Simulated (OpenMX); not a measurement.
# Au (P4/mmm) in OpenMX: a series of runs

The runs below take Au through single point, with PBE.

Program: OpenMX 3.8.5. These are calculated values, not measurements. Logs are shortened: lines on timing, memory, paths and dates and some standing lists are left out, and cuts for length are marked.

## (1) The structure

The structure is tetragonal, space group P4/mmm (No. 123). The conventional cell has a = 2.638 Å, b = 2.638 Å, c = 2.748 Å, α = 90.00°, β = 90.00°, γ = 90.00°. Au (site symmetry 4/mmm) is surrounded by 6 Au at 2.64 to 2.75 Å.

The cell was built by a generator and needn't be a form met in nature.

## (2) Single point, PBE

Contents of Au.dat:

```
System.CurrrentDirectory             ./
System.Name                          Au
DATA.PATH                            ./DFT_DATA13
level.of.stdout                      1
level.of.fileout                     0
Species.Number                       1
<Definition.of.Atomic.Species
  Au  Au7.0-s3p2d2f1         Au_PBE13
Definition.of.Atomic.Species>

Atoms.Number                         1
Atoms.SpeciesAndCoordinates.Unit     FRAC
<Atoms.SpeciesAndCoordinates
    1  Au    0.5000000000    0.5000000000    0.5000000000   8.500  8.500
Atoms.SpeciesAndCoordinates>

Atoms.UnitVectors.Unit               Ang
<Atoms.UnitVectors
     2.6384736000    0.0000000000    0.0000000000
     0.0000000000    2.6384736000    0.0000000000
     0.0000000000    0.0000000000    2.7484100000
Atoms.UnitVectors>

scf.XcType                           GGA-PBE
scf.SpinPolarization                 off
scf.ElectronicTemperature            580.226
scf.energycutoff                     400.0
scf.maxIter                          100
scf.EigenvalueSolver                 band
scf.Kgrid                            7 7 7
scf.Mixing.Type                      rmm-diisk
scf.Init.Mixing.Weight               0.05
scf.Min.Mixing.Weight                0.001
scf.Max.Mixing.Weight                0.3
scf.Mixing.History                   25
scf.Mixing.StartPulay                8
scf.criterion                        1.0e-8
scf.stress.tensor                    on
MD.Type                              nomd
```

Potentials or basis: OpenMX 2013 PBE set, Au7.0-s3p2d2f1, grid cutoff 400 Ry.

The run is started by

```sh
$ openmx Au.dat -nt 1 > Au.std
```

Au.out:

```text
Required cutoff energy (Ryd) for 3D-grids = 400.0000
      Used cutoff energy (Ryd) for 3D-grids = 406.5337, 406.5337, 374.6614
  Num. of grids of a-, b-, and c-axes = 32, 32, 32

  Num.Grid1.    32
  Num.Grid2.    32
  Num.Grid3.    32

  Cell_Volume =    129.117031733617 (Bohr^3)
  GridVol     =      0.003940339103 (Bohr^3)
  Cell vectors (bohr) of the grid cell (gtv)
    gtv_a =  0.155812254128,  0.000000000000,  0.000000000000
    gtv_b =  0.000000000000,  0.155812254128,  0.000000000000
    gtv_c =  0.000000000000,  0.000000000000,  0.162304431383
    |gtv_a| =  0.155812254128
    |gtv_b| =  0.155812254128
    |gtv_c| =  0.162304431383

***********************************************************

***********************************************************
                  SCF history at MD= 1
***********************************************************

   SCF=   1  NormRD=  1.000000000000  Uele= -16.182709988626
   SCF=   2  NormRD=  0.800598124307  Uele= -16.247795088260
   SCF=   3  NormRD=  0.610809887130  Uele= -16.396999011960
   SCF=   4  NormRD=  0.349351722923  Uele= -16.627936232055
   SCF=   5  NormRD=  0.227827014695  Uele= -16.726398307001
   SCF=   6  NormRD=  0.156473931439  Uele= -16.770586099236
   SCF=   7  NormRD=  0.109100887629  Uele= -16.791535061625
   SCF=   8  NormRD=  0.076283619542  Uele= -16.802143610390
   SCF=   9  NormRD=  0.003005324182  Uele= -16.815076855920
   SCF=  10  NormRD=  0.000227991002  Uele= -16.817529160761
   SCF=  11  NormRD=  0.000013772068  Uele= -16.817470796785
   SCF=  12  NormRD=  0.000000947440  Uele= -16.817469881202
   SCF=  13  NormRD=  0.000000087152  Uele= -16.817469607553
   SCF=  14  NormRD=  0.000000003251  Uele= -16.817469550907
   SCF=  15  NormRD=  0.000000000314  Uele= -16.817469548145

***********************************************************
        Total energy (Hartree) at MD = 1
***********************************************************

  Uele.        -16.817469548145

  Ukin.         39.393077041382
  UH0.       -1307.586456870747
  UH1.           0.008079550201
  Una.         -29.262091262957
  Unl.         -11.256629935995
  Uxc0.         -7.812414065276
  Uxc1.         -7.812414065276
  Ucore.      1218.771068769457
  Uhub.          0.000000000000
  Ucs.           0.000000000000
  Uzs.           0.000000000000
  Uzo.           0.000000000000
  Uef.           0.000000000000
  UvdW           0.000000000000
  Utot.       -105.557780839212

  Note:
[... 19 lines left out ...]
  (see also PRB 72, 045121(2005) for the energy contributions)

  Chemical potential (Hartree)      -0.164499459253

***********************************************************
           Eigenvalues (Hartree) of SCF KS-eq.
***********************************************************

   Chemical Potential (Hatree) =  -0.16449945925279
   Number of States            =  16.99999999999998
   Eigenvalues
              Up-spin           Down-spin

   kloop=0
   k1=  -0.42857 k2=  -0.42857 k3=  -0.42857

    1   -2.24965145442101  -2.24965145442101
    2   -2.24956850311696  -2.24956850311696
    3   -2.24479856943207  -2.24479856943207
    4   -0.37258848939299  -0.37258848939299
    5   -0.35954447495499  -0.35954447495499
    6   -0.35625615387801  -0.35625615387801
    7   -0.19322950640105  -0.19322950640105
    8   -0.18441738451218  -0.18441738451218
    9    0.06215010559015   0.06215010559015
   10    0.17606552226141   0.17606552226141
   11    0.17654242648282   0.17654242648282
   12    0.21999817104089   0.21999817104089
   13    0.41113237306551   0.41113237306551
   14    0.71616981676855   0.71616981676855
   15    0.72027530035612   0.72027530035612
   [... 11 higher levels ...]

   kloop=1
   k1=  -0.42857 k2=  -0.42857 k3=  -0.28571

    1   -2.24973166675096  -2.24973166675096
    2   -2.24972176641837  -2.24972176641837
    3   -2.24245855983693  -2.24245855983693
    4   -0.38139166304450  -0.38139166304450
    5   -0.33642804851093  -0.33642804851093
    6   -0.33350901635635  -0.33350901635635
    7   -0.25912497011443  -0.25912497011443
    8   -0.18678997333050  -0.18678997333050
    9   -0.00626733567462  -0.00626733567462
   10    0.11679811628614   0.11679811628614
   11    0.20227205521704   0.20227205521704
   12    0.27498901823753   0.27498901823753
   13    0.49768080637391   0.49768080637391
   14    0.69550776670724   0.69550776670724
   15    0.70002189142411   0.70002189142411
   [... 11 higher levels ...]

   [... 169 further k-points ...]

   kloop=171
   k1=   0.00000 k2=  -0.00000 k3=   0.00000

    1   -2.24020127795879  -2.24020127795879
    2   -2.24020100684997  -2.24020100684997
    3   -2.23990560883476  -2.23990560883476
    4   -0.47902877661590  -0.47902877661590
    5   -0.40312803037641  -0.40312803037641
    6   -0.39166745703054  -0.39166745703054
    7   -0.22253094179314  -0.22253094179314
    8   -0.22253074865797  -0.22253074865797
    9   -0.21589825215083  -0.21589825215083
   10    0.32524996788425   0.32524996788425
   11    0.39079242343636   0.39079242343636
   12    0.39079246272856   0.39079246272856
   13    0.59656063204022   0.59656063204022
   14    1.26593675226198   1.26593675226198
   15    1.31767902139118   1.31767902139118
   [... 11 higher levels ...]

***********************************************************
                   Mulliken populations
***********************************************************

  Total spin moment (muB)   0.000000000

                    Up spin      Down spin     Sum           Diff
      1   Au      8.500000000  8.500000000  17.000000000   0.000000000

 Sum of MulP: up   =     8.50000 down          =     8.50000
              total=    17.00000 ideal(neutral)=    17.00000

  Decomposed Mulliken populations

    1   Au          Up spin      Down spin     Sum           Diff
            multiple
  s           0    0.390749888  0.390749888   0.781499777   0.000000000
   sum over m      0.390749888  0.390749888   0.781499777   0.000000000
  s           1    0.005894515  0.005894515   0.011789030   0.000000000
   sum over m      0.005894515  0.005894515   0.011789030   0.000000000
  s           2    0.001237968  0.001237968   0.002475936   0.000000000
   sum over m      0.001237968  0.001237968   0.002475936   0.000000000
   sum over m+mul  0.397882372  0.397882372   0.795764743   0.000000000
  px          0    0.989696773  0.989696773   1.979393546   0.000000000
  py          0    0.989696813  0.989696813   1.979393626   0.000000000
  pz          0    0.990364994  0.990364994   1.980729989   0.000000000
   sum over m      2.969758581  2.969758581   5.939517162   0.000000000
  px          1    0.106458325  0.106458325   0.212916650   0.000000000
  py          1    0.106458542  0.106458542   0.212917083   0.000000000
  pz          1    0.103677205  0.103677205   0.207354409   0.000000000
   sum over m      0.316594071  0.316594071   0.633188143   0.000000000
   sum over m+mul  3.286352652  3.286352652   6.572705305   0.000000000
  d3z^2-r^2   0    0.919624109  0.919624109   1.839248217   0.000000000
  dx^2-y^2    0    0.915381750  0.915381750   1.830763500   0.000000000
  dxy         0    0.977871402  0.977871402   1.955742804   0.000000000
  dxz         0    0.979569953  0.979569953   1.959139905   0.000000000
  dyz         0    0.979569945  0.979569945   1.959139890   0.000000000
   sum over m      4.772017158  4.772017158   9.544034317   0.000000000
  d3z^2-r^2   1   -0.004783657 -0.004783657  -0.009567314   0.000000000
  dx^2-y^2    1   -0.004690998 -0.004690998  -0.009381997   0.000000000
  dxy         1    0.003719116  0.003719116   0.007438231   0.000000000
  dxz         1    0.003959997  0.003959997   0.007919994   0.000000000
  dyz         1    0.003959984  0.003959984   0.007919968   0.000000000
   sum over m      0.002164441  0.002164441   0.004328883   0.000000000
   sum over m+mul  4.774181600  4.774181600   9.548363200   0.000000000
  f5z^2-3r^2  0    0.006425895  0.006425895   0.012851789   0.000000000
  f5xz^2-xr^2 0    0.006001087  0.006001087   0.012002174   0.000000000
  f5yz^2-yr^2 0    0.006001115  0.006001115   0.012002230   0.000000000
  fzx^2-zy^2  0    0.007523758  0.007523758   0.015047516   0.000000000
  fxyz        0    0.001367365  0.001367365   0.002734731   0.000000000
  fx^3-3*xy^2 0    0.007132076  0.007132076   0.014264152   0.000000000
  f3yx^2-y^3  0    0.007132080  0.007132080   0.014264160   0.000000000
   sum over m      0.041583376  0.041583376   0.083166752   0.000000000
   sum over m+mul  0.041583376  0.041583376   0.083166752   0.000000000

***********************************************************
       xyz-coordinates (Ang) and forces (Hartree/Bohr)
***********************************************************

<coordinates.forces
  1
    1    Au     1.31924   1.31924   1.37420  -0.000000000001  0.000000000000 -0.000000000000
coordinates.forces>

***********************************************************
       Fractional coordinates of the final structure
***********************************************************

     1     Au     0.50000000000000   0.50000000000000   0.50000000000000
```

Au.std:

```text
*******************************************************
 Welcome to OpenMX   Ver. 3.8.5
 Copyright (C), 2002-2014, T. Ozaki
 OpenMX comes with ABSOLUTELY NO WARRANTY.
 This is free software, and you are welcome to
 redistribute it under the constitution of the GNU-GPL.
*******************************************************
[... 203 lines left out ...]
  Uzs   =       0.000000000000
  Uzo   =       0.000000000000
  Uef   =       0.000000000000
  UvdW  =       0.000000000000
  Utot  =    -105.557780839212

*******************************************************
             MD or geometry opt. at MD = 1
*******************************************************

outputting data on grids to files...

The calculation was normally finished.
```

Wall time 7.3 min (1 thread of Intel Xeon at 2.50GHz (Skylake/Cascade Lake), shared host); peak memory 0.66 GiB.

Results:

* Free energy: -2872.3772 eV
* Pressure: 13.5 GPa
* Band gap on the k mesh: none (metal or under the smearing width)

Caveat: the basis of atomic orbitals isn't converged, which shifts pressures, moduli and gaps. Spin-orbit coupling is left out, which matters for the levels of Au.

## (3) Single point, PBE

This run uses another cell than the first one, of 19.94 Å³/atom, 1.042 times its volume.

Au.dat, as its differences from that of step 2:

```diff
@@ -18,4 +18,4 @@
 <Atoms.UnitVectors
-     2.6384736000    0.0000000000    0.0000000000
-     0.0000000000    2.6384736000    0.0000000000
+     2.6934418000    0.0000000000    0.0000000000
+     0.0000000000    2.6934418000    0.0000000000
      0.0000000000    0.0000000000    2.7484100000
```

Potentials or basis: OpenMX 2013 PBE set, Au7.0-s3p2d2f1, grid cutoff 400 Ry.

The run is started by

```sh
$ openmx Au.dat -nt 1 > Au.std
```

Au.out:

```text
Required cutoff energy (Ryd) for 3D-grids = 400.0000
      Used cutoff energy (Ryd) for 3D-grids = 390.1098, 390.1098, 374.6614
  Num. of grids of a-, b-, and c-axes = 32, 32, 32

  Num.Grid1.    32
  Num.Grid2.    32
  Num.Grid3.    32

  Cell_Volume =    134.552948434207 (Bohr^3)
  GridVol     =      0.004106230116 (Bohr^3)
  Cell vectors (bohr) of the grid cell (gtv)
    gtv_a =  0.159058342756,  0.000000000000,  0.000000000000
    gtv_b =  0.000000000000,  0.159058342756,  0.000000000000
    gtv_c =  0.000000000000,  0.000000000000,  0.162304431383
    |gtv_a| =  0.159058342756
    |gtv_b| =  0.159058342756
    |gtv_c| =  0.162304431383

***********************************************************

[... 174 lines left out ...]
   sum over m      4.777841190  4.777841190   9.555682379   0.000000000
  d3z^2-r^2   1   -0.003060903 -0.003060903  -0.006121806   0.000000000
  dx^2-y^2    1   -0.003163670 -0.003163670  -0.006327340   0.000000000
  dxy         1    0.003800323  0.003800323   0.007600646   0.000000000
  dxz         1    0.003817450  0.003817450   0.007634899   0.000000000
  dyz         1    0.003817440  0.003817440   0.007634880   0.000000000
   sum over m      0.005210639  0.005210639   0.010421279   0.000000000
   sum over m+mul  4.783051829  4.783051829   9.566103658   0.000000000
  f5z^2-3r^2  0    0.005998424  0.005998424   0.011996848   0.000000000
  f5xz^2-xr^2 0    0.005745632  0.005745632   0.011491264   0.000000000
  f5yz^2-yr^2 0    0.005745657  0.005745657   0.011491314   0.000000000
  fzx^2-zy^2  0    0.006439721  0.006439721   0.012879442   0.000000000
  fxyz        0    0.001289752  0.001289752   0.002579505   0.000000000
  fx^3-3*xy^2 0    0.006281475  0.006281475   0.012562950   0.000000000
  f3yx^2-y^3  0    0.006281480  0.006281480   0.012562961   0.000000000
   sum over m      0.037782141  0.037782141   0.075564283   0.000000000
   sum over m+mul  0.037782141  0.037782141   0.075564283   0.000000000

***********************************************************
       xyz-coordinates (Ang) and forces (Hartree/Bohr)
***********************************************************

<coordinates.forces
  1
    1    Au     1.34672   1.34672   1.37420  -0.000000000000 -0.000000000000  0.000000000000
coordinates.forces>

***********************************************************
       Fractional coordinates of the final structure
***********************************************************

     1     Au     0.50000000000000   0.50000000000000   0.50000000000000
```

Au.std:

```text
*******************************************************
 Welcome to OpenMX   Ver. 3.8.5
 Copyright (C), 2002-2014, T. Ozaki
 OpenMX comes with ABSOLUTELY NO WARRANTY.
 This is free software, and you are welcome to
 redistribute it under the constitution of the GNU-GPL.
*******************************************************
[... 203 lines left out ...]
  Uzs   =       0.000000000000
  Uzo   =       0.000000000000
  Uef   =       0.000000000000
  UvdW  =       0.000000000000
  Utot  =    -105.560209014842

*******************************************************
             MD or geometry opt. at MD = 1
*******************************************************

outputting data on grids to files...

The calculation was normally finished.
```

Wall time 6.5 min (1 thread of Intel Xeon at 2.50GHz (Skylake/Cascade Lake), shared host); peak memory 0.64 GiB.

What came out:

```
Free energy            : -2872.4436 eV
Pressure               : 6.4 GPa
Band gap on the k mesh : none (metal or under the smearing width)
```

Caveat: the basis of atomic orbitals isn't converged, which shifts pressures, moduli and gaps.

## (4) Single point, PBE

This run uses another cell than the first one, of 20.76 Å³/atom, 1.085 times its volume.

Au.dat, as its differences from that of step 3:

```diff
@@ -18,4 +18,4 @@
 <Atoms.UnitVectors
-     2.6934418000    0.0000000000    0.0000000000
-     0.0000000000    2.6934418000    0.0000000000
+     2.7484100000    0.0000000000    0.0000000000
+     0.0000000000    2.7484100000    0.0000000000
      0.0000000000    0.0000000000    2.7484100000
```

The run is started by

```sh
$ openmx Au.dat -nt 1 > Au.std
```

Wall time 6.4 min (1 thread of Intel Xeon at 2.50GHz (Skylake/Cascade Lake), shared host); peak memory 0.63 GiB.

The run converged. Its results:

```yaml
Free_energy: -2872.4669 eV
Pressure: 1.1 GPa
Band_gap_on_the_k_mesh: none (metal or under the smearing width)
```

Levels at points of the mesh, in eV from the Fermi level:
| k point | band 6 | band 7 | band 8 | band 9 | band 10 | band 11 | band 12 | band 13 |
| --- | --- | --- | --- | --- | --- | --- | --- | --- |
| (0.00, 0.00, 0.00) | -5.74 | -1.55 | -1.55 | -1.55 | 14.03 | 14.03 | 14.03 | 20.57 |

Caveat: the basis of atomic orbitals isn't converged, which shifts pressures, moduli and gaps.

[end of part 1 of 2]
